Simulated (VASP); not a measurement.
Write the native input for VASP 6.6.1 that does the following.

```yaml
Task: single point
Functional: PBEsol
Potentials_or_basis: VASP PAW PBE potentials, release 64 (Ge_d)
Cutoff: 520 eV
k_mesh: 2 × 2 × 2
Occupations: fermi-dirac, width 0.15 eV
Spin: no spin polarisation
Dipole_correction: no
Further_INCAR_settings: LREAL = Auto; ALGO = Fast; EDIFF = 1e-07; NBANDS = 133
```

The structure of Ge (a cell with a defect) lies in POSCAR:

```
Ge
1.0
    0.0000000000      5.6600000000      5.6600000000
    5.6600000000      0.0000000000      5.6600000000
    5.6600000000      5.6600000000      0.0000000000
Ge
17
Direct
   -0.0204063604     -0.1224558304      0.1966254417
   -0.1289664311      0.2136484099      0.2915989399
    0.1014929329     -0.5735600707      0.5940724382
    0.2036219081      0.1874028269      0.3509010601
    0.0374028269      0.9465017668     -0.3092932862
    0.5355653710      0.6774028269     -0.4554063604
   -0.1032420495      0.5359628975      0.3697614841
   -0.1783127208      0.2105035336      0.9085600707
    0.4666784452     -0.0978621908      0.2390989399
    0.6138780919      0.0612279152      0.3325706714
    0.3067314488     -0.0265017668      0.7600530035
    0.1896024735      0.2627120141      0.9615636042
    0.3986042403      0.6907773852      0.1153886926
    0.8324028269      0.6662014134     -0.0051590106
    0.4800618375      0.3659628975      0.4649734982
    0.8521201413      0.8054240283      0.6266431095
    1.2813250883      0.5724558304     -0.0568374558
```

The cell was built by a generator and needn't be a form met in nature.

These files were run (other wordings do the same):

INCAR

```
ALGO = Fast ; EDIFF = 1E-7
ENCUT = 520 ; GGA = PS
ISIF = 2 ; ISMEAR = -1
LASPH = True ; LCHARG = True
LELF = True ; LREAL = Auto
LVHAR = True ; LWAVE = False
NBANDS = 133 ; NELM = 100
PREC = Accurate ; SIGMA = 0.15
```

KPOINTS

```
k-points
0
Gamma
  2 2 2
```

Potentials or basis: VASP PAW PBE potentials, release 64 (Ge_d).

Launch:

```console
$ cat potpaw_PBE.64/Ge_d/POTCAR > POTCAR
$ mpirun -np 1 vasp_std > vasp.out
```

It gave:

```yaml
Pressure: -0.1 GPa
Largest_force: 2.108 eV/Å
Band_gap_on_the_k_mesh: none (metal or under the smearing width)
```

Caveat: the k mesh is coarse (spacing up to 0.48 Å⁻¹), so the values aren't converged; the PAW data sets were made with another functional, which shifts forces and pressure a little.

Wall time 9.3 min on 1 thread of AMD EPYC 9R45 (Zen 5) (shared host), peak memory 0.56 GiB.
